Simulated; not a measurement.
# SiGe: a single-point run

The task is a single-point run on SiGe. The structure is shown as the input types it. The cell is built on a prototype (ordering on diamond) and needn't be the phase found in nature.

Method: density functional or hybrid calculation with the settings of its input, plane waves (as first typed).

3 further runs of the same task are left out: 2 for a known fault of the program, 1 that didn't finish.

## (1) The structure to begin with

Symmetry: R-3m, No. 166, trigonal system. Conventional cell: a = 3.925 Å, b = 3.925 Å, c = 19.232 Å, α = 90.00°, β = 90.00°, γ = 120.00°. Si (site symmetry 3m) is surrounded by 3 Si at 2.39 Å and 1 Ge at 2.40 Å. Around Ge (site symmetry 3m) lie 1 Si at 2.40 Å and 3 Ge at 2.42 Å.

As a file:

```
CELL_PARAMETERS angstrom
1.96272 1.13318 6.41060
-1.96272 1.13318 6.41060
0.00000 -2.26635 6.41060
ATOMIC_POSITIONS crystal
Si 0.18612 0.18612 0.18612
Ge 0.68898 0.68898 0.68898
Si 0.81388 0.81388 0.81388
Ge 0.31102 0.31102 0.31102
```

## (2) Input and run

Input file input.yaml:

```yaml
crystal:
  lattice:
    - [1.962718494, 1.1331760508, 6.4105976087]
    - [-1.962718494, 1.1331760508, 6.4105976087]
    - [0.0, -2.2663521017, 6.4105976087]
  atoms:
    - { symbol: Si, position: [0.1861189419, 0.1861189419, 0.1861189419] }
    - { symbol: Ge, position: [0.6889769731, 0.6889769731, 0.6889769731] }
    - { symbol: Si, position: [0.8138810581, 0.8138810581, 0.8138810581] }
    - { symbol: Ge, position: [0.3110230269, 0.3110230269, 0.3110230269] }
kpoints:
  mp_grid: { grid: [1, 1, 1] }
hamiltonian:
  xc: pbesol
scf:
  occupations: { method: fixed }
  n_extra_bands: 5
output:
  forces: true
  stress: true
  eigenvalues: true
```

Started as:

```sh
> dft run input.yaml --threads 4 --pin off --max-ram 3686MiB --backend cpu --events-out ev --progress --plain --runs-dir out
```

Q: Will this input give a usable result? If not, why, and what should change?

This run ends as converged. It gives a pressure of 24 GPa, which is large; a structure far from rest gives such values too, whatever the setting.

Look at the input: kpoints.mp_grid.grid is [1, 1, 1]. One k-point can't sample the Brillouin zone of so small a cell.

The test: set kpoints.mp_grid.grid to [6, 6, 6].

Of two timed runs behind this (inputs of 4 atoms), the shorter took 0.74 s of wall time and the longer 2 s, on 4 threads (processor not recorded). Among them: PBEsol single point, 2 s. The program was a development build.
